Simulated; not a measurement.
# Review of an SCF result for MnGe$_{3}$O$_{8}$

The cell (12 atoms) is MnGe$_{3}$O$_{8}$ as a cell of a measured crystal with one cation replaced (not relaxed). One Ge of COD entry 9006849 is replaced by Mn, with no charge compensation.

The calculation used DFT, PBE+U, PAW, plane waves, scalar-relativistic (development build ahead of 0.2.0).

```yaml
crystal:
  lattice:
    - [4.3966, 0.0, 0.0]
    - [0.0, 4.3966, 0.0]
    - [0.0, 0.0, 5.7252]
  atoms:
    - { symbol: Ge, position: [0.0, 0.0, 0.0] }
    - { symbol: Ge, position: [0.0, 0.0, 0.5] }
    - { symbol: Ge, position: [0.5, 0.5, 0.25] }
    - { symbol: Mn, position: [0.5, 0.5, 0.75], spin: 4.5 }
    - { symbol: O, position: [0.3063, 0.3063, 0.0] }
    - { symbol: O, position: [0.3063, 0.3063, 0.5] }
    - { symbol: O, position: [0.1937, 0.8063, 0.25] }
    - { symbol: O, position: [0.1937, 0.8063, 0.75] }
    - { symbol: O, position: [0.6937, 0.6937, 0.0] }
    - { symbol: O, position: [0.6937, 0.6937, 0.5] }
    - { symbol: O, position: [0.8063, 0.1937, 0.25] }
    - { symbol: O, position: [0.8063, 0.1937, 0.75] }
  symmetry: { detect: false, time_reversal: true }
magnetization:
  spin_polarized: true
hamiltonian:
  xc: pbe
  pseudopotentials: { kind: paw }
  hubbard:
    sites:
      - { site: 3, l: d, u_eff: 3.9, starting_ns: [{ spin: up, occupation_matrix: s3up }, { spin: down, occupation_matrix: s3down }] }
    occupation_matrices:
      s3up:
        matrix:
          - [0.999999, 0.0, 0.0, 0.0, 0.0]
          - [0.0, 0.999999, 0.0, 0.0, 0.0]
          - [0.0, 0.0, 0.999999, 0.0, 0.0]
          - [0.0, 0.0, 0.0, 0.999999, 0.0]
          - [0.0, 0.0, 0.0, 0.0, 0.999999]
      s3down:
        matrix:
          - [1.0e-06, 0.0, 0.0, 0.0, 0.0]
          - [0.0, 1.0e-06, 0.0, 0.0, 0.0]
          - [0.0, 0.0, 1.0e-06, 0.0, 0.0]
          - [0.0, 0.0, 0.0, 1.0e-06, 0.0]
          - [0.0, 0.0, 0.0, 0.0, 1.0e-06]
basis:
  ecutwfc: 420
kpoints:
  mp_grid: { grid: [3, 3, 2] }
scf:
  occupations: { method: gaussian, width: 0.02 }
  lower_state_search: "off"
  max_iter: 200
output:
  forces: true
  stress: true
```

The run was started with:
```sh
dft run input.yaml --threads 4 --pin off --max-ram 9216MiB --backend cpu --events-out ev --progress --plain --runs-dir out
```

Time: 9.1 s on 4 threads of Arm Neoverse V1, on a shared host, peak memory 0.54 GiB.

The end of the output:

```
SCF converged after 18 iterations
Magnetization: 3.0000 μB (54.0000 up, 51.0000 down)
Absolute magnetization: 3.4728 μB (∫|ρ↑−ρ↓|, with the PAW one-centre terms)
Spin contamination: 0.0717 ħ² per cell (⟨S²⟩ above its minimum at these occupations)
Per-site moments (μB) at R_I (Å): [(0.0022, 0.7716), (0.0022, 0.7716), (0.0068, 0.7716), (2.5791, 0.7716), (-0.0048, 0.7716), (-0.0048, 0.7716), (0.0005, 0.7716), (-0.0176, 0.7716), (-0.0048, 0.7716), (-0.0048, 0.7716), (0.0005, 0.7716), (-0.0176, 0.7716)]
Free energy (F): -21319.905889 eV
Harris-Foulkes:  -21319.905889 eV  (|F-HF|=3.38e-10)
Internal energy: -21319.905889 eV  (E = F + TS)
E sigma→0 (E₀):  -21319.905889 eV
Fermi energy:    11.092238 eV
--- Specified on-site occupations, and those of the state reported ---
  electrons in the specified blocks: 5.0000 specified, 4.9720 found
  site 3 (l=d) ↑: largest change of an orbital's occupation 0.5207; electrons 5.0000 specified, 3.9714 found; spectral distance 0.7151
  site 3 (l=d) ↓: largest change of an orbital's occupation 0.3369; electrons 0.0000 specified, 1.0006 found; spectral distance 0.5062
--- Forces (eV/Å), atoms counted from 1 ---
  atom   1  Ge     0.00000001    -0.00000002    -0.13977413
  atom   2  Ge    -0.00000003    -0.00000001     0.13977416
  atom   3  Ge     0.00000003    -0.00000001    -0.00000011
  atom   4  Mn     0.00000001     0.00000006     0.00000014
  atom   5  O     -0.14361953    -0.14361954     0.19165543
  atom   6  O     -0.14361953    -0.14361953    -0.19165538
  atom   7  O      0.11041119    -0.11041119    -0.00000004
  atom   8  O      0.12099474    -0.12099473     0.00000003
  atom   9  O      0.14361953     0.14361953     0.19165545
  atom  10  O      0.14361953     0.14361953    -0.19165539
  atom  11  O     -0.11041121     0.11041122    -0.00000003
  atom  12  O     -0.12099473     0.12099472     0.00000002
--- Stress (GPa, compression-positive) ---
       11.722080       0.299214       0.000000
        0.299214      11.722080       0.000000
        0.000000       0.000000      16.417395
  P = ⅓ Tr σ = 13.2872 GPa (132.872 kbar)
```

The mesh is coarse, so energy differences (and at times their sign) aren't converged.

A static U favours moments and orbital order; the result depends on U and need not be the measured state. With one magnetic atom in the cell its copies can only be parallel; orders in a larger cell may lie lower.

Site moments are taken inside atomic spheres and don't add up to the total.

Eigenvalues of the Hubbard occupation matrices: Mn4 up 0.48 0.51 0.99 0.99 1.00, down 0.06 0.15 0.15 0.31 0.34.

Q: Would you trust this as the ground state? If a lower solution is known, describe it.

A: None of the other runs went lower. It is the lowest of 2 states reached by 12 converged runs, and the next lies 194 meV/atom higher (non-magnetic (no spin polarisation), no gap on the k-mesh). The typed fillings weren't kept. That doesn't prove a ground state. Orders that need a larger cell or non-collinear spins weren't tried.
